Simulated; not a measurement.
# What DFT gives for CuAgS$_{2}$

```
Ag Cu S
1.0
     0.00000    3.99652    6.75140
    -1.73054    2.99739    0.00000
     3.46109    1.99826   -6.75140
Ag Cu S
2 2 4
Cartesian
  1.7305 4.9957 -3.6586
  0.0000 5.9948 3.0928
  0.0000 0.0000 0.0000
  1.7305 2.9974 0.0000
  0.0000 1.9983 -1.2767
  1.7305 4.9957 -1.2767
  0.0000 3.9965 1.3314
  1.7305 6.9939 1.3314
```

Method: r2SCAN, with U_eff = 5.94 eV on Cu d (all-electron-ortho-atomic projectors), collinear spin; PAW, plane waves to 500 eV, 4×8×3 Γ-centred mesh, gaussian occupations (width 0.0181 eV), atoms fixed.

The state carries no moments; the state need not be the lowest.

Q: Where is the largest force?

A: The largest is on S8 (and as large on other atoms): 0.48 eV/Å, components (-0.03, -0.02, 0.48). It makes 126° with the line to a nearest neighbour, Cu3 at 2.40 Å.

Q: What happens at the Fermi level?

A: It is a metal, with about 5.7 states/eV a cell as the mean within 0.25 eV of the Fermi level, mostly S p (72 %) and Cu d (14 %).

Q: Give the Bader charges.

A: Bader charges in e: Cu +0.63, Ag +0.43, S -0.59 to -0.48. In the mean Cu gives up most and S takes most.

Q: What does the stress say?

A: The pressure is 1.2 GPa (compression positive), so with the atoms held at these fractions the cell would first expand. The principal stresses -0.1, 1.5, 2.2 GPa differ, so its shape would change too.

Origin: a known structure type with other elements, at an estimated volume, so it need not be a known compound. Caveats: the input typed no starting moments; the k mesh is coarse if the cell is a metal.

Timing: the run behind this (8 atoms in its input) took 3 min on one thread (processor not recorded). The program was a development build.
